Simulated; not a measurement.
# Ga3Pt2: a short molecular-dynamics run, part 2 of 2

Aim: set Ga3Pt2 (a distorted structure, 10 atoms, not relaxed) in motion for 20 steps of 0.5 fs under a Langevin thermostat and barostat at 1200 K and 1 GPa, and see how temperature, energy and positions respond.

DFT PBE, plane waves, PAW, scalar-relativistic, no spin polarisation. The steps go on from the part before.

**4. Frames and traces**

The trajectory, every 2 steps (energies from step 0); msd is the mean square displacement from the start, the centre of mass held:

```tsv
time (fs)	T (K)	potential energy change (meV/atom)	conserved energy change (meV/atom)	volume (Å³/atom)	pressure (GPa)	msd Ga (Å²)	msd Pt (Å²)
0.0	1080	0.0	0.00	15.51	19.4	0.000	0.000
1.0	1067	1.2	0.00	15.52	19.3	0.000	0.000
2.0	1083	1.3	0.00	15.54	19.1	0.000	0.000
3.0	1202	0.2	0.00	15.57	18.9	0.000	0.000
4.0	1254	-1.4	0.00	15.60	18.5	0.001	0.000
5.0	1179	-3.8	0.00	15.64	18.0	0.001	0.000
6.0	1121	-6.9	0.00	15.69	17.3	0.002	0.000
7.0	1144	-10.4	-0.01	15.75	16.6	0.003	0.000
8.0	1084	-14.0	-0.01	15.81	15.8	0.003	0.000
9.0	1106	-18.0	-0.01	15.88	15.1	0.004	0.001
10.0	1029	-22.3	-0.01	15.95	14.2	0.005	0.001
```

time (fs), T (K) and a bar:
```
      0.0       1080 #######
      0.5       1036 #
      1.0       1067 #####
      1.5       1058 ####
      2.0       1083 #######
      2.5       1128 #############
      3.0       1202 #######################
      3.5       1195 ######################
      4.0       1254 ##############################
      4.5       1213 ########################
      5.0       1179 ####################
      5.5       1134 ##############
      6.0       1121 ############
      6.5       1106 ##########
      7.0       1144 ###############
      7.5       1111 ###########
      8.0       1084 #######
      8.5       1109 ###########
      9.0       1106 ##########
      9.5       1093 ########
     10.0       1029
```

**5. Snapshots as a file**

Extended XYZ, with forces in eV/Å:

```xyz
10
Lattice="6.483 3.763 0.338 -2.006 3.494 -0.003 0.209 0.116 5.149" Properties=species:S:1:pos:R:3:forces:R:3 pbc="T T T" time_fs=1.0 T=1067 dE=0.0122
Pt    0.107    2.272    0.998    0.028    1.082   -1.249
Pt    2.436    5.981    1.017   -0.637    0.251    0.718
Pt    2.319    1.423    4.397    0.229   -0.943   -0.083
Pt    4.588    5.039    4.524   -1.340   -0.862    1.843
Ga    0.217    0.174    5.051    0.253   -0.715    0.357
Ga    2.160    3.530    0.250    0.471    1.202   -0.058
Ga    0.013    2.323    3.349    2.050    1.450    0.392
Ga    4.391    2.660    3.577    0.139   -0.234   -0.797
Ga    0.335    4.829    1.959   -0.227   -0.499    0.114
Ga    4.526    5.014    2.168   -0.966   -0.732   -1.237
10
Lattice="6.487 3.765 0.338 -2.007 3.496 -0.003 0.209 0.116 5.153" Properties=species:S:1:pos:R:3:forces:R:3 pbc="T T T" time_fs=2.5 T=1128 dE=0.0086
Pt    0.108    2.276    1.001   -0.028    1.062   -1.135
Pt    2.440    5.982    1.019   -0.615    0.263    0.623
Pt    2.321    1.423    4.397    0.245   -0.962   -0.043
Pt    4.590    5.039    4.527   -1.378   -0.821    1.963
Ga    0.215    0.184    5.047    0.254   -0.830    0.399
Ga    2.156    3.525    0.247    0.527    1.289   -0.054
Ga    0.013    2.324    3.360    2.046    1.476    0.264
Ga    4.395    2.661    3.573    0.131   -0.229   -0.686
Ga    0.344    4.843    1.962   -0.284   -0.545    0.077
Ga    4.526    5.022    2.180   -0.899   -0.703   -1.409
10
Lattice="6.494 3.769 0.339 -2.009 3.500 -0.003 0.209 0.116 5.158" Properties=species:S:1:pos:R:3:forces:R:3 pbc="T T T" time_fs=4.0 T=1254 dE=-0.0135
Pt    0.109    2.280    1.005   -0.075    1.037   -1.017
Pt    2.446    5.986    1.022   -0.589    0.276    0.523
Pt    2.324    1.424    4.399    0.262   -0.979    0.015
Pt    4.593    5.040    4.532   -1.375   -0.774    2.051
Ga    0.214    0.193    5.045    0.253   -0.939    0.440
Ga    2.154    3.522    0.245    0.574    1.367   -0.051
Ga    0.016    2.328    3.373    1.998    1.478    0.148
Ga    4.401    2.662    3.570    0.126   -0.204   -0.565
Ga    0.355    4.860    1.968   -0.350   -0.588    0.019
Ga    4.528    5.033    2.192   -0.826   -0.674   -1.563
10
Lattice="6.500 3.773 0.339 -2.011 3.503 -0.003 0.210 0.116 5.163" Properties=species:S:1:pos:R:3:forces:R:3 pbc="T T T" time_fs=5.0 T=1179 dE=-0.0376
Pt    0.110    2.284    1.008   -0.102    1.010   -0.935
Pt    2.450    5.989    1.025   -0.569    0.286    0.457
Pt    2.326    1.425    4.401    0.269   -0.984    0.054
Pt    4.596    5.042    4.536   -1.363   -0.748    2.093
Ga    0.213    0.199    5.045    0.252   -0.995    0.469
Ga    2.152    3.521    0.243    0.605    1.405   -0.050
Ga    0.017    2.330    3.383    1.958    1.472    0.066
Ga    4.406    2.662    3.568    0.124   -0.182   -0.481
Ga    0.363    4.872    1.973   -0.399   -0.613   -0.017
Ga    4.531    5.041    2.201   -0.776   -0.653   -1.655
10
Lattice="6.507 3.777 0.339 -2.014 3.507 -0.003 0.210 0.117 5.169" Properties=species:S:1:pos:R:3:forces:R:3 pbc="T T T" time_fs=6.0 T=1121 dE=-0.0691
Pt    0.111    2.289    1.011   -0.123    0.975   -0.859
Pt    2.455    5.994    1.027   -0.544    0.297    0.395
Pt    2.329    1.426    4.404    0.274   -0.986    0.087
Pt    4.600    5.046    4.542   -1.346   -0.723    2.124
Ga    0.213    0.204    5.046    0.250   -1.032    0.499
Ga    2.152    3.521    0.242    0.630    1.432   -0.050
Ga    0.020    2.333    3.394    1.913    1.464   -0.013
Ga    4.411    2.663    3.567    0.125   -0.161   -0.400
Ga    0.372    4.884    1.977   -0.450   -0.637   -0.046
Ga    4.535    5.050    2.210   -0.729   -0.629   -1.737
10
Lattice="6.519 3.784 0.340 -2.017 3.514 -0.003 0.210 0.117 5.178" Properties=species:S:1:pos:R:3:forces:R:3 pbc="T T T" time_fs=7.5 T=1111 dE=-0.1214
Pt    0.112    2.297    1.016   -0.149    0.915   -0.749
Pt    2.462    6.001    1.031   -0.512    0.312    0.316
Pt    2.333    1.428    4.412    0.280   -0.990    0.123
Pt    4.606    5.052    4.552   -1.298   -0.694    2.143
Ga    0.212    0.210    5.049    0.241   -1.065    0.544
Ga    2.151    3.523    0.239    0.665    1.470   -0.046
Ga    0.024    2.338    3.411    1.830    1.439   -0.121
Ga    4.419    2.664    3.568    0.129   -0.124   -0.286
Ga    0.385    4.904    1.985   -0.525   -0.670   -0.085
Ga    4.543    5.063    2.224   -0.661   -0.594   -1.838
10
Lattice="6.533 3.792 0.341 -2.021 3.521 -0.003 0.211 0.117 5.189" Properties=species:S:1:pos:R:3:forces:R:3 pbc="T T T" time_fs=9.0 T=1106 dE=-0.1801
Pt    0.112    2.305    1.022   -0.167    0.854   -0.646
Pt    2.471    6.010    1.035   -0.497    0.325    0.251
Pt    2.337    1.431    4.421    0.292   -0.986    0.160
Pt    4.613    5.061    4.564   -1.222   -0.675    2.140
Ga    0.212    0.215    5.053    0.215   -1.083    0.581
Ga    2.151    3.525    0.236    0.700    1.497   -0.039
Ga    0.029    2.345    3.429    1.729    1.397   -0.215
Ga    4.429    2.665    3.569    0.126   -0.076   -0.174
Ga    0.396    4.925    1.995   -0.583   -0.691   -0.136
Ga    4.552    5.078    2.238   -0.592   -0.563   -1.922
10
Lattice="6.543 3.797 0.341 -2.024 3.526 -0.003 0.211 0.117 5.197" Properties=species:S:1:pos:R:3:forces:R:3 pbc="T T T" time_fs=10.0 T=1029 dE=-0.2232
Pt    0.112    2.310    1.025   -0.177    0.815   -0.584
Pt    2.478    6.016    1.038   -0.491    0.334    0.210
Pt    2.340    1.433    4.427    0.297   -0.980    0.186
Pt    4.617    5.068    4.573   -1.157   -0.661    2.125
Ga    0.213    0.219    5.058    0.194   -1.092    0.600
Ga    2.151    3.528    0.234    0.718    1.504   -0.035
Ga    0.034    2.351    3.441    1.645    1.362   -0.268
Ga    4.436    2.664    3.571    0.126   -0.038   -0.100
Ga    0.402    4.939    2.001   -0.616   -0.702   -0.169
Ga    4.558    5.088    2.248   -0.540   -0.542   -1.967
```

**6. Outcome**

What follows sums up all 2 parts. Changes of volume or cell count from the first structure of part 1.

| quantity | value |
| --- | --- |
| length | 20 steps of 0.5 fs |
| temperature, first and last step | 1080 and 1029 K |
| temperature, second half | mean 1110 K, from 1029 to 1179 K |
| potential energy, second half | -13 meV/atom from the start |
| largest change of the conserved energy | 0.01 meV/atom |
| volume, first and last step | 15.51 and 15.95 Å³/atom |
| mean square displacement, second half | Ga 0.003, Pt 0.000 Å² |

What this shows: Against a set 1200 K the second half averages 1110 K with a spread of 36 K (in equilibrium 10 atoms would scatter by about 310 K, over a far longer run). The conserved energy strays from its start by at most 0.01 meV/atom, under 0.1 % of the mean kinetic energy, which is good for a step of 0.5 fs. The farthest move is 0.10 Å, against a mean nearest distance of 2.4 Å at the start: no atom has changed site so far. The volume changes by +2.8 % from first to last step, and is still moving at the end, so it is no equilibrium value. 10 fs on 10 atoms is far too short and small for converged averages.

The run behind this (10 atoms in its input) took 2.6 min of wall time on 2 threads of Arm Neoverse V2. Command: `dft run input.yaml --threads 2 --pin off --max-ram 2560MiB --backend cpu --events-out ev --progress --plain --runs-dir out`. The host was shared with other jobs. The program was a development build.
